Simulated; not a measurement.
# Ti5Ge3 under strain — coordination and ⁴⁹Ti quadrupole coupling

Cell: a structure deposited in the COD, relaxed with PBE at fixed cell and then changed (z compressed by 2 %, ions relaxed).

```
Ti Ge
1.0
     7.53700    0.00000    0.00000
    -3.76850    6.52723    0.00000
     0.00000    0.00000    5.11854
Ti Ge
10 6
Cartesian
  0.0000 4.3515 0.0000
  3.7685 2.1757 2.5593
  3.7685 2.1757 0.0000
  0.0000 4.3515 2.5593
  1.8719 0.0000 1.2796
  0.9360 1.6211 3.8389
  -0.9360 1.6211 1.2796
  5.6651 0.0000 3.8389
  2.8325 4.9061 1.2796
  -2.8325 4.9061 3.8389
  4.5973 0.0000 1.2796
  2.2987 3.9814 3.8389
  -2.2987 3.9814 1.2796
  2.9397 0.0000 3.8389
  1.4698 2.5458 1.2796
  -1.4698 2.5458 3.8389
```

Atom numbers follow the list; atoms alike are taken as one site, whose name carries the number of the first.

Computed with an electronic-structure code: DFT, PBE, plane waves and PAW, scalar-relativistic, 420 eV cutoff, Γ-centred 6×6×7 k-points, Fermi–Dirac smearing 0.05 eV.

Q(⁴⁹Ti) = 247.0 mb.

Q: Order the Ti environments from the weakest to the strongest quadrupole coupling.
A. Ti5: 5 Ge at 2.58–2.77 Å, 10 Ti at 3.16–3.24 Å
B. Ti1: 2 Ti at 2.56 Å, 6 Ge at 2.66 Å

A: B (8.16 MHz, η = 0.00), A (20.4 MHz, η = 0.39).

An axis of threefold or higher order runs through Ti1, so V_zz lies along it and η is zero.

With no gap above 0.1 eV, as in a metal, the gradients converge slowly in k; expect changes of a tenth or more on a denser mesh.

Cost: the run behind this (16 atoms in its input) took 35 s of wall time on 4 threads of Intel Xeon Platinum 8375C (Ice Lake), with a peak memory of 1.5 GiB. The command was `dft run input.yaml --threads 4 --pin off --max-ram 8192MiB --backend cpu --events-out ev --progress --plain --runs-dir out`. The host was shared with other jobs. The program was a development build.
